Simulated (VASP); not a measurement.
Runs of VASP 6.6.1 on LaSeI. The cell holds a slab with vacuum, 3 atoms: a = 4.305 Å, b = 4.305 Å, c = 32.000 Å, α = 90.00°, β = 90.00°, γ = 120.00°. The cell was built by a generator and needn't be a form met in nature.

```tsv
task	cell	gap on the mesh (eV)	largest force (eV/Å)
single point	P3m1, 171.23 Å³/atom	2.41	-
relaxation of the atoms	atoms relaxed from: biaxial strain +0.070, atoms relaxed	2.04	0.01
single point	P3m1, 171.26 Å³/atom	(a)	0.01
single point	biaxial strain +0.070, atoms relaxed	2.04	0.01
```

Alike in all rows: level PBE+D3(BJ); potentials or basis VASP PAW PBE potentials, release 64 (La, Se, I); no spin polarisation; k mesh 9 × 9 × 1; cutoff (eV) 520; smearing gaussian 0.02 eV.

Estimate the missing entries.

(a) 2.40.

Caveats: spin-orbit coupling is left out, which moves the levels of the heavy elements.

A k mesh can miss the band edges, and the runs leave out spin-orbit coupling on I, La, Se.

Wall time of the runs with 3 atoms in the input: PBE+D3(BJ) single point (3 runs), 2.4 to 6.7 min each; PBE+D3(BJ) relaxation, 28 min. They ran on one MPI rank of Intel Xeon 6975P-C (Granite Rapids). This isn't a like-for-like benchmark. The hosts were shared with other jobs.
